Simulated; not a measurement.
WTe2 in the 2H-MoS2 structure, relaxed with r2SCAN+rVV10, was run in a plane-wave code under altered settings. All numbers are computed, without spin polarisation but where a row says otherwise.

```xyz
6
Lattice="3.5393 0.0000 0.0000 -1.7697 3.0652 0.0000 0.0000 0.0000 14.2055" Properties=species:S:1:pos:R:3 pbc="T T T"
W     0.0000    2.0434    3.5514
W     1.7697    1.0217   10.6541
Te    1.7697    1.0217    5.3509
Te    1.7697    1.0217    1.7519
Te    0.0000    2.0434   12.4536
Te    0.0000    2.0434    8.8547
```

The base run's other keys:
```yaml
kpoints:
  mp_grid: { grid: [6, 6, 2] }
hamiltonian:
  xc: hse06
scf:
  occupations: { method: fixed }
  n_extra_bands: 5
```

It takes 18 iterations with 2981 plane waves at 420 eV and 14 k points, and leaves a mean stress of -0.98 GPa. The gap over this mesh is 1.358 eV. It ran on 4 threads of Arm Neoverse N1, on a shared host.

Outcomes, with energy and stress as changes against the base:

| setting | outcome | ΔF (meV/atom) | Δ mean stress (GPa) | gap on the mesh (eV) | iterations | wall time |
| --- | --- | --- | --- | --- | --- | --- |
| hamiltonian.xc: wpbeh | converged | – | +1.2 | 1.350 | 21 | 92 s |
| PBE hybrid, exx coeff 0.5, omega 0.3 1/Å | converged | – | -2.7 | 1.499 | 28 | 120 s |
| scf.occupations: cold 0.2 | converged | 0.0 | 0.0 | 1.357 | 26 | 96 s |

A dash marks a value that wasn't obtained or can't be compared. Stress is positive in compression. The base took 90 s. The base's mesh is coarse for a hybrid, so its own values aren't converged.

- hamiltonian.xc: wpbeh. The mean stress moves by +1.2 GPa and the gap on the mesh by -0.007 eV (to 1.350). It's another functional on the same cell, so totals aren't comparable.
- PBE hybrid, exx coeff 0.5, omega 0.3 1/Å. That is 50 % exact exchange, screened with ω = 0.3 1/Å, against HSE06's 25 % screened at 0.208 1/Å. The mean stress moves by -2.7 GPa and the gap on the mesh by +0.141 eV (to 1.499). Totals of different functionals aren't comparable.

Within 1 meV an atom, 0.1 GPa and 0.005 eV of the base stay: scf.occupations: cold 0.2.

Spin-orbit coupling is left out, which matters wherever the heavy atoms make up the band edges.

The stress of a hybrid is loosely converged in these runs.

The meshes of the hybrids are coarse, so their gaps aren't converged to the digits shown.
